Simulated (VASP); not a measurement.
Set up this calculation in VASP 6.6.1, as the native input.

| Property | Result |
| --- | --- |
| Task | relaxation of the atoms |
| Functional | LDA |
| Potentials or basis | VASP PAW LDA potentials, release 64 (Li_sv, F) |
| Cutoff | 520 eV |
| k mesh | 9 × 9 × 1 |
| Occupations | gaussian, width 0.03 eV |
| Spin | no spin polarisation |
| Dipole correction | yes |
| Further INCAR settings | ALGO = Normal; EDIFF = 1e-06; IBRION = 2; EDIFFG = -0.01; NSW = 90 |

The structure of LiF lies in POSCAR:

```
LiF
1.0
    2.7553406100      0.0000000000      0.0000000000
    0.0000000000      2.7553406100      0.0000000000
    0.0000000000      0.0000000000     23.7416000000
Li F
6 6
Direct
    0.0000000000      0.0000000000      0.2948411200
    0.5000000000      0.5000000000      0.3769046700
    0.0000000000      0.0000000000      0.4589682200
    0.5000000000      0.5000000000      0.5410317800
    0.0000000000      0.0000000000      0.6230953300
    0.5000000000      0.5000000000      0.7051588800
    0.5000000000      0.5000000000      0.2948411200
    0.0000000000      0.0000000000      0.3769046700
    0.5000000000      0.5000000000      0.4589682200
    0.0000000000      0.0000000000      0.5410317800
    0.5000000000      0.5000000000      0.6230953300
    0.0000000000      0.0000000000      0.7051588800
```

The cell was built by a generator and needn't be a form met in nature.

One way to write it, as run:

INCAR

```
SYSTEM = LiF
PREC = Accurate ; ENCUT = 520
EDIFF = 1E-6 ; ISMEAR = 0
SIGMA = 0.03 ; LREAL = .FALSE.
LASPH = .TRUE. ; NELM = 120
ALGO = Normal ; ISIF = 2
LWAVE = .FALSE. ; LCHARG = .FALSE.
LDIPOL = .TRUE. ; IDIPOL = 3
DIPOL = 0.5 0.5 0.500 ; GGA = CA
IBRION = 2 ; NSW = 90
EDIFFG = -0.01 ; KPAR = 4
```

KPOINTS

```
regular mesh
0
G
  9 9 1
  0 0 0
```

Potentials or basis: VASP PAW LDA potentials, release 64 (Li_sv, F).

The run is started by

```console
$ cat potpaw_LDA.64/Li_sv/POTCAR potpaw_LDA.64/F/POTCAR > POTCAR
$ mpirun -np 4 vasp_std > vasp.out
```

It gave:

| Quantity | Value |
| --- | --- |
| Energy gained by relaxing | 1.5 meV/atom |
| Ionic steps | 19 |
| Largest force after relaxing | 0.008 eV/Å |
| Band gap on the k mesh | 7.18 eV, indirect (least direct gap 7.27 eV) |

Wall time 4.9 min on 4 MPI ranks on Intel(R) Xeon(R) Platinum 8259CL CPU @ 2.50GHz (Skylake/Cascade Lake), with other jobs on the host, peak memory 0.25 GiB a rank.
